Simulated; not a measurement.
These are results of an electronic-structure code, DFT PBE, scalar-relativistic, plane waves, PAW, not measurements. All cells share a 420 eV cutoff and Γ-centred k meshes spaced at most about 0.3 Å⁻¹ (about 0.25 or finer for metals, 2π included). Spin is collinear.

Temperature and zero-point effects are left out.

Two forms of ScZnC₄N₄ were relaxed alike.

1. (parallel moments up to 0.4 μB) Space group P-43m (No. 215), cubic, a = 6.247 Å. Sc has 4 C at 2.28 Å; around Zn lie 4 N at 1.96 Å; C has 1 N at 1.17 Å and 1 Sc at 2.28 Å; around N lie 1 C at 1.17 Å and 1 Zn at 1.96 Å.

2. (parallel moments up to 0.4 μB) Space group P-43m (No. 215), cubic, a = 6.144 Å. Around Sc lie 4 N at 2.14 Å; Zn is surrounded by 4 C at 2.01 Å; around C lie 1 N at 1.17 Å and 1 Zn at 2.01 Å; N is surrounded by 1 C at 1.17 Å and 1 Sc at 2.14 Å.

Problem. Which arrangement of the elements on these sites is preferred, and by what margin?

Solution. Cell 2 is lower, by 120 meV/atom. The two share one framework of sites and differ in which element sits where. Cell 1 has space group P-43m (No. 215), 24.4 Å³/atom and no gap on its mesh; cell 2 has space group P-43m (No. 215), 23.2 Å³/atom and no gap. The shortest distance is 1.17 Å (C–N) in cell 1 and 1.17 Å (C–N) in cell 2. The denser one is the lower, and pressure would at first widen the difference. Even the lower one lies +0.06 eV/atom against the reference forms of the elements (uncorrected), a margin that errors in the energy of the gaseous reference can exceed. Both come from invented guesses.

Another magnetic order may lie lower. Cells relaxed within their symmetry can be saddle points.
